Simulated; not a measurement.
Na2Se built on the antifluorite prototype, relaxed with r2SCAN. Space group Fm-3m (No. 225), cubic; a = 6.782 Å in the conventional setting, 26.00 Å³ an atom. Around Se lie 8 Na at 2.94 Å; around Na lie 4 Se at 2.94 Å.

The axes x, y and z are those of this cell:
```yaml
crystal:
  lattice:
    - [0.00000, 3.39101, 3.39101]
    - [3.39101, 0.00000, 3.39101]
    - [3.39101, 3.39101, 0.00000]
  atoms:
    - { symbol: Se, position: [0.00000, 0.00000, 0.00000] }
    - { symbol: Na, position: [0.25000, 0.25000, 0.25000] }
    - { symbol: Na, position: [0.75000, 0.75000, 0.75000] }
```

Unstrained: PBE gives a direct gap of 2.094 eV at Γ. With r2SCAN the gap is 2.666 eV and direct, at Γ. With HSE06 the gap is 3.004 eV and direct, at Γ. Meshes: PBE 6×6×6, r2SCAN 6×6×6, HSE06 4×4×4. Strains are changes of length per length. After each strain the atoms were relaxed again with r2SCAN within the symmetry that the strain leaves, so tilts or polar shifts that break it weren't tested; points keep the names that they have in the unstrained zone. (Simulation; spin polarisation is off.)

(1) One strain changed the r2SCAN stress by xx +4.68, yy +4.68, zz +2.61 GPa (compression positive) and the gap by +0.296 eV (PBE), +0.322 eV (r2SCAN), +0.337 eV (HSE06). Which kind of strain was it, and roughly how large?

(2) Apply uniaxial -1.55 % along x, other directions held. How far does the gap move, against the unstrained cell?

(3) Estimate what uniaxial -2.1 % along z, other directions held does to the gap.

Answers

(1) Biaxial -5.77 % in x and y, z held. The pattern of the stress gives the kind; the size needs the stiffness, so it is an estimate.

(2) PBE: the gap goes from 2.094 to 2.117 eV (+0.023 eV); with r2SCAN the top three valence levels at Γ, degenerate before, become 1+2 from the top over 30 meV. r2SCAN: the gap goes from 2.666 to 2.692 eV (+0.026 eV). HSE06: the gap goes from 3.004 to 3.033 eV (+0.029 eV). The r2SCAN energy rises by 1.0 meV an atom.

(3) PBE: the gap goes from 2.094 to 2.126 eV (+0.032 eV); with r2SCAN the top three valence levels at Γ, degenerate before, become 1+2 from the top over 40 meV. r2SCAN: the gap goes from 2.666 to 2.702 eV (+0.036 eV). HSE06: the gap goes from 3.004 to 3.043 eV (+0.039 eV). The r2SCAN energy rises by 1.8 meV an atom.

Spin-orbit coupling is left out.

The meshes of the hybrids are coarse, so their gaps aren't converged to the digits shown.

The splittings at Γ are without spin-orbit coupling, which regroups them where it is of like size or larger.

Wall times with 3 atoms in the input: PBE single point (4 runs), 1 to 4.8 s each; r2SCAN single point (4 runs), 2.6 to 9.8 s each; HSE06 single point (4 runs), 18 to 94 s each. They ran on 2 to 4 threads (processor not recorded). Each time covers all that its run computed. The program was a development build.
